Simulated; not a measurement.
Run on InP (wurtzite type): DFT, PBE, all-electron LAPW, scalar-relativistic. This run: single point at the cell that PAW relaxed from the wurtzite type at 6.4 GPa.

The cell comes from a relaxation on PAW files under the same functional, begun from a prototype that needn't be the stable phase.

Command: `dft run input.yaml --threads 1 --pin off --max-ram 3584MiB --backend cpu --events-out ev --progress --plain --runs-dir out` It took 82 s on 1 thread of Arm Neoverse V1, on a shared host, peak memory 0.48 GiB.

```yaml
crystal:
  lattice:
    - [4.0825700223, 0.0, 0.0]
    - [-2.0412850111, 3.535609352, 0.0]
    - [0.0, 0.0, 6.7119288571]
  atoms:
    - { symbol: In, position: [0.3333333333, 0.6666666667, 0.0009897573] }
    - { symbol: In, position: [0.6666666667, 0.3333333333, 0.5009897573] }
    - { symbol: P, position: [0.3333333333, 0.6666666667, 0.3750102427] }
    - { symbol: P, position: [0.6666666667, 0.3333333333, 0.8750102427] }
kpoints:
  mp_grid: { grid: [9, 9, 5] }
scf:
  occupations: { method: fermi_dirac, width: 0.08 }
hamiltonian:
  xc: pbe
  pseudopotentials: { kind: all_electron, lapw: { basis_error: 0.0005 } }
output:
  forces: true
  stress: true
  eigenvalues: true
  populations: true
```

Output:

```
In: projections on atomic orbitals take those of the free atom 1s2 2s2 2p6 3s2 3p6 3d10 4s2 4p6 4d10 5s2 5p1, of charge +0.00 (hamiltonian.pseudopotentials.projection_atoms)
P: projections on atomic orbitals take those of the free atom 1s2 2s2 2p6 3s2 3p3, of charge +0.00 (hamiltonian.pseudopotentials.projection_atoms)
LAPW: plane waves up to 8.506 Å⁻¹, error target 5.0e-4 eV per atom; small_component_spin mean_spin; P in spheres of 1.099 Å, 13 of its electrons in bands, Dirac shells []; In in spheres of 1.405 Å, 21 of its electrons in bands, Dirac shells [] (how accurate: hamiltonian.pseudopotentials.lapw.basis_error, Limitations)
Engine: dft
Pseudopotentials: kind: all_electron
Pseudopotential: In, LAPW, valence charge 21, lapw/all_electron/scalar/gaussian/In, Koelling and Harmon's equation, gaussian nucleus
Pseudopotential: P, LAPW, valence charge 13, lapw/all_electron/scalar/gaussian/P, Koelling and Harmon's equation, gaussian nucleus
Functional definition: PBE
  parameter kappa = 0.804
  parameter beta = 0.06672455060314922
  exchange = pbe_x(kappa = kappa, mu = beta*pi^2/3)
  correlation = pbe_c(beta = beta)
Crystal: 4 atoms, lattice volume = 96.882 Å³
Basis set: ecut = 275.6871989962528 eV, 1003 PW (Γ), exchange–correlation at level 2
Bands: 41, of which v1, the nominal top of the filled ones, is band 34 counted from 1 (33 counted from 0)
Symmetry: 12 space group operations
Space group: P63mc (ITA 186), of the structure as read, at distance tolerance 4.6e-5 Å
k-points: 36 of 405 (time reversal used)
Non-local potential: In, projectors of the file, none
Non-local potential: P, projectors of the file, none
Initial density: superposition of atomic densities (chi_scale 0.1, normalization cell, long waves kept (reshape's long-wave potential 0.00 eV rms))
Initial wavefunctions: plane waves of lowest kinetic energy (no species holds an atomic orbital)
Functional: x = pbe(κ = 0.804, μ = 0.2195149727645171), c = pbe(β = 0.06672455060314922)
iter 1 solved again at ethr=3.78e-3 eV; its pass at ethr=1.00e-1 eV (dr2=2.57e0 eV) is discarded
SCF iter   1: F=—  HF=-338711.546312 eV  |F-HF|=—  |Δ(HF+E_count)|=         —  Δρ=3.81e-2  dr2=2.58e0  ethr=3.78e-3  ⟨swp⟩=2.0  Hψ=9974  notcnv=0
preconditioner: auto → Resta (q_TF=auto, 2.572 Å⁻¹)  ε∞=3.6  [insulator: Δε(μ)=1.372 eV  Ē_g=14.087 eV  σ=0.080 eV  W_gap=1.00  n_scr=22 (ndim 8)  ℏωp=22.6 eV  f_vac=0.040  D(μ)=0.00/eV (n_scr^D=0)  ε∞_Penn≈3.6]
SCF iter   2: F=—  HF=-338710.768833 eV  |F-HF|=—  |Δ(HF+E_count)|=   7.77e-1  Δρ=1.78e-2  dr2=4.83e-1  ethr=3.78e-3  ⟨swp⟩=2.2  Hψ=4362  notcnv=0  defer=1
SCF iter   3: F=—  HF=-338710.679119 eV  |F-HF|=—  |Δ(HF+E_count)|=   8.97e-2  Δρ=7.44e-3  dr2=8.40e-2  ethr=7.10e-4  ⟨swp⟩=2.0  Hψ=4356  notcnv=0
SCF iter   4: F=—  HF=-338710.677956 eV  |F-HF|=—  |Δ(HF+E_count)|=         —  Δρ=2.27e-3  dr2=8.65e-3  ethr=1.23e-4  ⟨swp⟩=2.1  Hψ=4221  notcnv=0  defer=1
the basis was enlarged: its passes take 1.1 MiB over the memory plan, 1 of 1 planned eigensolver slots
SCF iter   5: F=—  HF=-338710.677597 eV  |F-HF|=—  |Δ(HF+E_count)|=   3.59e-4  Δρ=7.93e-4  dr2=9.26e-4  ethr=1.27e-5  ⟨swp⟩=2.4  Hψ=4162  notcnv=0
iter 6 solved again at ethr=1.32e-7 eV; its pass at ethr=1.36e-6 eV (dr2=8.96e-5 eV) is discarded
SCF iter   6: F=—  HF=-338710.678895 eV  |F-HF|=—  |Δ(HF+E_count)|=   1.30e-3  Δρ=2.37e-4  dr2=8.96e-5  ethr=1.32e-7  ⟨swp⟩=2.0  Hψ=7410  notcnv=0
SCF iter   7: F=—  HF=-338710.679071 eV  |F-HF|=—  |Δ(HF+E_count)|=   1.75e-4  Δρ=4.95e-5  dr2=3.42e-6  ethr=1.32e-7  ⟨swp⟩=3.0  Hψ=4396  notcnv=0
SCF iter   8: F=—  HF=-338710.679081 eV  |F-HF|=—  |Δ(HF+E_count)|=   9.81e-6  Δρ=1.24e-5  dr2=2.05e-7  ethr=5.03e-9  ⟨swp⟩=3.0  Hψ=4396  notcnv=0
SCF iter   9: F=-338710.679081 eV  HF=-338710.679081 eV  |F-HF|=1.08e-8  |Δ(HF+E_count)|=   4.36e-7  Δρ=3.97e-6  dr2=1.88e-8  ethr=3.02e-10  ⟨swp⟩=3.0  Hψ=4396  notcnv=0
SCF 1 converged in 9 iterations: F = -338710.679081 eV  dr2 = 1.88e-8
SCF converged after 9 iterations
Free energy (F): -338710.679081 eV
Harris-Foulkes:  -338710.679081 eV  (|F-HF|=1.08e-8)
Internal energy: -338710.679053 eV  (E = F + TS)
E sigma→0 (E₀):  -338710.679067 eV
Entropy (-TS):   -0.000028 eV (-0.007 meV/atom)
Fermi energy:    10.282940 eV
--- Per-component energies (eV) ---
  E_band       = -3131.405640
  E_kinetic    = 354669.215473
  E_xc         = -9971.792240
  E_electrostatic = -683408.102286  (all electrons and nuclei)
  E_smearing   = -0.000028  (= −TS)
  E_closure    = 0.000000  (closes the sum)
  E_atoms      = -338694.100851  (free atoms, spherical and without spin; not in F)
  Σ components = -338710.679081   (vs F -338710.679081, Δ=0.00e0)
  Basis errors (estimates in eV, not in F): energy 2.2e-4 per atom: plane waves 2.0e-4 (1.2e-4 summed), levels above the bands 3.2e-31, relativity 2.1e-8, radial functions 2.1e-5, core shells 1.2e-7; eigenvalues (radial functions only) 5.9e-7; not estimated: angular momenta, meshes, grids; target (lapw.basis_error) 5.0e-4; muffin-tin radii P 1.099 Å, In 1.405 Å
--- Forces (eV/Å), atoms counted from 1 ---
  atom   1  In    -0.00000000     0.00000000     0.00142982
  atom   2  In    -0.00000000    -0.00000000     0.00142982
  atom   3  P      0.00000000     0.00000000    -0.00143917
  atom   4  P     -0.00000000    -0.00000000    -0.00143917
  max |Σ_I F_I| component: 1.87e-5 eV/Å
--- Stress (GPa, compression-positive) ---
        6.401368      -0.000000       0.000000
       -0.000000       6.401368       0.000000
        0.000000       0.000000       6.390805
  P = ⅓ Tr σ = 6.3978 GPa (63.978 kbar)
--- Band table (eV; the first three rows and the last of 36) ---
  k-point 0: bands = ["-157.9510", "-157.9510", "-108.4271", "-108.4270", "-108.4235", "-108.4235", "-108.4235", "-108.4235", "-105.3391", "-105.3390", "-63.8276", "-63.8274", "-63.8274", "-63.8273", "-63.8273", "-63.8273", "-4.7370", "-4.5965", "-4.5880", "-4.5880", "-4.5623", "-4.5623", "-4.4428", "-4.4428", "-4.4039", "-4.4039", "-2.1177", "-0.2591", "3.7228", "8.6369", "8.6369", "9.5991", "9.7283", "9.7283", "10.7155", "11.0694", "13.6823", "13.6823", "13.9653", "15.2350", "15.2350"]
  k-point 1: bands = ["-157.9510", "-157.9510", "-108.4271", "-108.4271", "-108.4235", "-108.4235", "-108.4235", "-108.4235", "-105.3390", "-105.3390", "-63.8276", "-63.8274", "-63.8274", "-63.8274", "-63.8273", "-63.8273", "-4.7242", "-4.6107", "-4.5862", "-4.5862", "-4.5654", "-4.5654", "-4.4385", "-4.4385", "-4.4070", "-4.4070", "-1.9967", "-0.5464", "4.2196", "8.4727", "8.7239", "8.7239", "9.6010", "9.6010", "11.1742", "11.5633", "13.7849", "13.7849", "13.8396", "15.0033", "15.0033"]
  k-point 2: bands = ["-157.9510", "-157.9510", "-108.4271", "-108.4270", "-108.4235", "-108.4235", "-108.4235", "-108.4235", "-105.3390", "-105.3390", "-63.8275", "-63.8274", "-63.8274", "-63.8274", "-63.8273", "-63.8273", "-4.6902", "-4.6470", "-4.5808", "-4.5808", "-4.5728", "-4.5728", "-4.4278", "-4.4278", "-4.4158", "-4.4158", "-1.6473", "-1.1192", "5.4052", "6.8998", "8.9653", "8.9653", "9.2969", "9.2969", "11.4731", "11.8332", "14.0812", "14.0812", "14.4226", "14.5275", "14.5275"]
  k-point 35: bands = ["-157.9510", "-157.9510", "-108.4271", "-108.4271", "-108.4235", "-108.4235", "-108.4235", "-108.4235", "-105.3390", "-105.3390", "-63.8276", "-63.8276", "-63.8275", "-63.8275", "-63.8274", "-63.8274", "-4.7616", "-4.7616", "-4.5359", "-4.5178", "-4.5178", "-4.5165", "-4.4344", "-4.4263", "-4.4263", "-4.4238", "0.3117", "0.3117", "3.8895", "3.8895", "6.0382", "6.5266", "8.0380", "8.0380", "12.5015", "12.5015", "13.6927", "15.0345", "15.4551", "15.4551", "17.3150"]
--- Löwdin populations: 4 sites ---
  site symbol       q [e]
     0     In     48.7032
     1     In     48.7032
     2      P     15.2565
     3      P     15.2565
  spilling = 0.000630 (of n_electrons = 128.000000)
```

populations.tsv:

```
# site	symbol	l	j	q
# orbitals = lowdin
# n_electrons = 128.000000
# spilling = 0.000630
# projection_atom_In: 1s2 2s2 2p6 3s2 3p6 3d10 4s2 4p6 4d10 5s2 5p1
# projection_atom_P: 1s2 2s2 2p6 3s2 3p3
0	In	0_1S	-	1.999999
0	In	0_2S	-	1.999935
0	In	0_3S	-	1.998993
0	In	0_4S	-	1.985363
0	In	0_5S	-	1.008881
0	In	1_2P	-	6.000000
0	In	1_3P	-	5.999941
0	In	1_4P	-	5.992502
0	In	1_5P	-	1.740601
0	In	2_3D	-	9.999999
0	In	2_4D	-	9.976952
1	In	0_1S	-	1.999999
1	In	0_2S	-	1.999935
1	In	0_3S	-	1.998993
1	In	0_4S	-	1.985363
1	In	0_5S	-	1.008881
1	In	1_2P	-	6.000000
1	In	1_3P	-	5.999941
1	In	1_4P	-	5.992502
1	In	1_5P	-	1.740601
1	In	2_3D	-	9.999999
1	In	2_4D	-	9.976952
2	P	0_1S	-	1.999806
2	P	0_2S	-	1.985816
2	P	0_3S	-	1.419108
2	P	1_2P	-	5.998082
2	P	1_3P	-	3.853715
3	P	0_1S	-	1.999806
3	P	0_2S	-	1.985816
3	P	0_3S	-	1.419108
3	P	1_2P	-	5.998082
3	P	1_3P	-	3.853715
```

Next run (single point at the cell that PAW relaxed from the NiAs type at 6.4 GPa), as changes to the input before:

```diff
   lattice:
-    - [4.0825700223, 0.0, 0.0]
-    - [-2.0412850111, 3.535609352, 0.0]
-    - [0.0, 0.0, 6.7119288571]
+    - [3.7698929871, 0.0, 0.0]
+    - [-1.8849464935, 3.2648230964, 0.0]
+    - [0.0, 0.0, 6.5137737057]
   atoms:
-    - { symbol: In, position: [0.3333333333, 0.6666666667, 0.0009897573] }
-    - { symbol: In, position: [0.6666666667, 0.3333333333, 0.5009897573] }
-    - { symbol: P, position: [0.3333333333, 0.6666666667, 0.3750102427] }
-    - { symbol: P, position: [0.6666666667, 0.3333333333, 0.8750102427] }
+    - { symbol: In, position: [0.0, 0.0, 0.0] }
+    - { symbol: In, position: [0.0, 0.0, 0.5] }
+    - { symbol: P, position: [0.3333333333, 0.6666666667, 0.25] }
+    - { symbol: P, position: [0.6666666667, 0.3333333333, 0.75] }
 kpoints:
-  mp_grid: { grid: [9, 9, 5] }
+  mp_grid: { grid: [10, 10, 6] }
 scf:
```

Results part of the output:

```
SCF 1 converged in 9 iterations: F = -338709.548940 eV  dr2 = 8.06e-8
SCF converged after 9 iterations
Free energy (F): -338709.548940 eV
Harris-Foulkes:  -338709.548940 eV  (|F-HF|=9.84e-9)
Internal energy: -338709.522675 eV  (E = F + TS)
E sigma→0 (E₀):  -338709.535808 eV
Entropy (-TS):   -0.026266 eV (-6.566 meV/atom)
Fermi energy:    12.757935 eV
--- Per-component energies (eV) ---
  E_band       = -2936.582828
  E_kinetic    = 354665.579228
  E_xc         = -9971.656873
  E_electrostatic = -683403.445030  (all electrons and nuclei)
  E_smearing   = -0.026266  (= −TS)
  E_closure    = 0.000000  (closes the sum)
  E_atoms      = -338694.100851  (free atoms, spherical and without spin; not in F)
  Σ components = -338709.548940   (vs F -338709.548940, Δ=0.00e0)
  Basis errors (estimates in eV, not in F): energy 1.9e-4 per atom: plane waves 1.7e-4 (9.0e-5 summed), levels above the bands 1.6e-33, relativity 7.1e-9, radial functions 2.2e-5, core shells 7.4e-9; eigenvalues (radial functions only) 9.1e-7; not estimated: angular momenta, meshes, grids; target (lapw.basis_error) 5.0e-4; muffin-tin radii P 1.182 Å, In 1.536 Å
--- Forces (eV/Å), atoms counted from 1 ---
  atom   1  In     0.00000000     0.00000000     0.00000000
  atom   2  In     0.00000000     0.00000000     0.00000000
  atom   3  P      0.00000000    -0.00000000     0.00000000
  atom   4  P     -0.00000000     0.00000000     0.00000000
  max |Σ_I F_I| component: 1.73e-18 eV/Å
--- Stress (GPa, compression-positive) ---
        6.400587       0.000000       0.000000
        0.000000       6.400587       0.000000
        0.000000       0.000000       6.396741
  P = ⅓ Tr σ = 6.3993 GPa (63.993 kbar)
--- Band table (eV; the first three rows and the last of 56) ---
  k-point 0: bands = ["-155.1632", "-155.1632", "-105.6492", "-105.6492", "-105.6409", "-105.6409", "-105.6409", "-105.6409", "-102.4813", "-102.4810", "-60.9750", "-60.9712", "-60.9712", "-60.9708", "-60.9708", "-60.9694", "-1.8483", "-1.7384", "-1.7384", "-1.6302", "-1.6302", "-1.6142", "-1.6142", "-1.4979", "-1.4979", "-1.4890", "0.1965", "2.2803", "5.5130", "11.9508", "12.4000", "12.4000", "13.0853", "13.0853", "13.3333", "15.4166", "17.6847", "17.6847", "18.9455", "19.1458", "19.1458"]
  k-point 1: bands = ["-155.1632", "-155.1632", "-105.6492", "-105.6492", "-105.6409", "-105.6409", "-105.6409", "-105.6409", "-102.4812", "-102.4810", "-60.9747", "-60.9712", "-60.9712", "-60.9708", "-60.9708", "-60.9698", "-1.8227", "-1.7286", "-1.7286", "-1.6350", "-1.6350", "-1.6093", "-1.6093", "-1.5117", "-1.5086", "-1.5086", "0.2798", "2.0105", "5.9368", "11.0226", "12.4537", "12.4537", "13.0499", "13.0499", "14.1252", "15.4717", "17.6556", "17.6556", "18.6971", "18.6971", "18.7338"]
  k-point 2: bands = ["-155.1632", "-155.1632", "-105.6492", "-105.6492", "-105.6409", "-105.6409", "-105.6409", "-105.6409", "-102.4812", "-102.4811", "-60.9736", "-60.9711", "-60.9711", "-60.9709", "-60.9709", "-60.9708", "-1.7539", "-1.7034", "-1.7034", "-1.6493", "-1.6493", "-1.5942", "-1.5942", "-1.5747", "-1.5361", "-1.5361", "0.5290", "1.4659", "6.9384", "9.6135", "12.5964", "12.5964", "12.9439", "12.9439", "15.0702", "15.5856", "17.6376", "17.6376", "18.1162", "18.1162", "18.3920"]
  k-point 55: bands = ["-155.1632", "-155.1632", "-105.6492", "-105.6492", "-105.6410", "-105.6410", "-105.6409", "-105.6409", "-102.4811", "-102.4811", "-60.9721", "-60.9721", "-60.9717", "-60.9717", "-60.9715", "-60.9715", "-1.8432", "-1.8432", "-1.6967", "-1.6967", "-1.5853", "-1.5853", "-1.5763", "-1.5763", "-1.5374", "-1.5374", "3.4454", "3.4454", "6.6947", "6.6947", "8.4797", "8.4797", "12.1637", "12.1637", "14.1793", "14.1793", "15.4375", "15.4375", "19.2202", "19.2202", "20.8431"]
--- Löwdin populations: 4 sites ---
  site symbol       q [e]
     0     In     48.7318
     1     In     48.7318
     2      P     15.2182
     3      P     15.2182
  spilling = 0.000781 (of n_electrons = 128.000000)
```
